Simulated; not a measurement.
## Strain and the gap of Cu2S (antifluorite)

Antifluorite Cu2S, relaxed with r2SCAN in a plane-wave code. Space group Fm-3m (No. 225), cubic; conventional cell a = 5.529 Å, 14.09 Å³ an atom. Around S lie 8 Cu at 2.39 Å; around Cu lie 4 S at 2.39 Å.

The axes x, y and z are those of this cell:
```xyz
3
Lattice="0.0000 2.7646 2.7646 2.7646 0.0000 2.7646 2.7646 2.7646 0.0000" Properties=species:S:1:pos:R:3 pbc="T T T"
S     0.0000    0.0000    0.0000
Cu    1.3823    1.3823    1.3823
Cu    4.1469    4.1469    4.1469
```

Unstrained: The HSE06 gap is direct at Γ: 0.345 eV. Meshes: HSE06 6×6×6. Strains are changes of length per length, and xy shears are angles. After each strain the atoms were relaxed again with r2SCAN within the symmetry that the strain leaves, so tilts or polar shifts that break it weren't tested; points keep the names that they have in the unstrained zone. All values are calculated for a non-magnetic cell, which may be hypothetical.

Changes of the least gap in eV (an overlap counts as a negative gap):

| strain | volume change (%) | space group | HSE06 |
| --- | --- | --- | --- |
| isotropic -5.0 % on every length | -14.3 | Fm-3m | +0.311 |
| epitaxial -3.0 % in the xy plane, free normal strain +5.06 % | -1.1 | I4/mmm | -0.067 |
| epitaxial +1.0 % in the xy plane, free normal strain -1.57 % | +0.4 | I4/mmm | -0.084 |
| uniaxial -3.0 % along [111] | -3.0 | R-3m | +0.037 |
| xy shear, engineering strain (angle) -5.0 % | -0.1 | Immm | -0.044 |

Isotropic -5.0 % on every length. HSE06: the gap goes from 0.345 to 0.656 eV (+0.311 eV). For HSE06, dE_g/d ln V = -2.0 eV over this step.

Epitaxial -3.0 % in the xy plane, free normal strain +5.06 %. HSE06: the gap goes from 0.345 to 0.278 eV (-0.067 eV); with HSE06 the top three valence levels at Γ, degenerate before, become 2+1 from the top over 456 meV.

Epitaxial +1.0 % in the xy plane, free normal strain -1.57 %. HSE06: the gap goes from 0.345 to 0.261 eV (-0.084 eV); with HSE06 the top three valence levels at Γ, degenerate before, become 1+2 from the top over 125 meV.

Uniaxial -3.0 % along [111], other directions held. HSE06: the gap goes from 0.345 to 0.382 eV (+0.037 eV).

Xy shear, engineering strain (angle) -5.0 %. HSE06: the gap goes from 0.345 to 0.301 eV (-0.044 eV); with HSE06 the top three valence levels at Γ, degenerate before, become 1+1+1 from the top over 21 meV.

The meshes of the hybrids are coarse, so their gaps aren't converged to the digits shown.

The splittings at Γ are without spin-orbit coupling, which regroups them where it is of like size or larger.

Timing: 6 timed runs behind this (HSE06 single point; inputs of 3 atoms) needed 1.8 to 3 min of wall time each (median 2.8 min), on 2 threads (processor not recorded). The program was a development build.
